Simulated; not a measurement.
Computed with DFT PBE, scalar-relativistic, plane waves, PAW. All cells share a 420 eV cutoff and Γ-centred k meshes spaced about 0.3 Å⁻¹ or finer (0.25 for metals, 2π included). Collinear spin where magnetic atoms keep a moment.

These are static total energies at zero pressure.

Compare these two cells of Hg₃PdBr₃Cl₂, each relaxed at this level.

A. (ferromagnetic moments up to 0.8 μB)

```xyz
9
Lattice="6.9494 0.0000 0.0000 -3.4747 6.0183 0.0000 0.0000 0.0000 6.3224" Properties=species:S:1:pos:R:3 pbc="T T T"
Hg    1.6664    0.0000    3.1612
Hg    2.6415    4.5752    3.1612
Hg   -0.8332    1.4431    3.1612
Pd    0.0000    0.0000    0.0000
Br   -2.2630    3.9197    0.0000
Br    1.2116    2.0986    0.0000
Br    4.5261    0.0000    0.0000
Cl    3.4747    2.0061    3.1612
Cl    0.0000    4.0122    3.1612
```

B. (ferromagnetic moments up to 0.7 μB)

```xyz
9
Lattice="5.1665 0.0000 0.0000 0.0000 5.3879 0.0000 0.0000 0.0000 10.9583" Properties=species:S:1:pos:R:3 pbc="T T T"
Hg    0.0000    0.0000    2.6117
Hg    0.0000    0.0000    8.3466
Hg    0.0000    0.0000    5.4791
Pd    2.5832    2.6940    0.0000
Br    2.5832    2.6940    2.3900
Br    2.5832    2.6940    8.5682
Br    0.0000    2.6940    5.4791
Cl    2.5832    0.0000    5.4791
Cl    0.0000    0.0000    0.0000
```

Task: Which is lower in energy, and by how much?

Result: A is lower, by 49 meV/atom. A has space group P-62m (No. 189), 29.4 Å³/atom and no gap on its mesh; B has space group Pmmm (No. 47), 33.9 Å³/atom and no gap. Counting Br or Cl atoms around Hg and Pd (for each partner element, those within 1.25 times its shortest distance or 1.15 times the sum of covalent radii, where it is the nearest in units of that sum or under 1.3; a slash parts the counts of unlike sites), A has Hg 2, Pd 3 and B has Hg 1/4, Pd 2. Both come from trial cells of a structure search, whose lowest cell (Pmm2, 33.8 Å³/atom) lies 142 meV/atom below the lower of the two.

No dispersion correction is applied, so the spacing and binding between layers, chains or molecules are poorly described (P-62m), and this can change margins and order among such cells. These runs have no spin–orbit coupling, which can matter for Hg. The magnetic state reached may not be the lowest. Cells relaxed within their symmetry can be saddle points. Some types were kept out of the candidates beforehand, so the set may lack a known form.

Cost: 3 of the runs behind this (PBE cell relaxation; inputs of 9 atoms) took 4 to 5.1 min of wall time each, on 1 to 4 threads of Arm Neoverse V2. Launch command of the longest: `dft run input.yaml --threads 1 --pin off --max-ram 2560MiB --backend cpu --events-out ev --progress --plain --runs-dir out`. The hosts were shared, and the program was a development build.
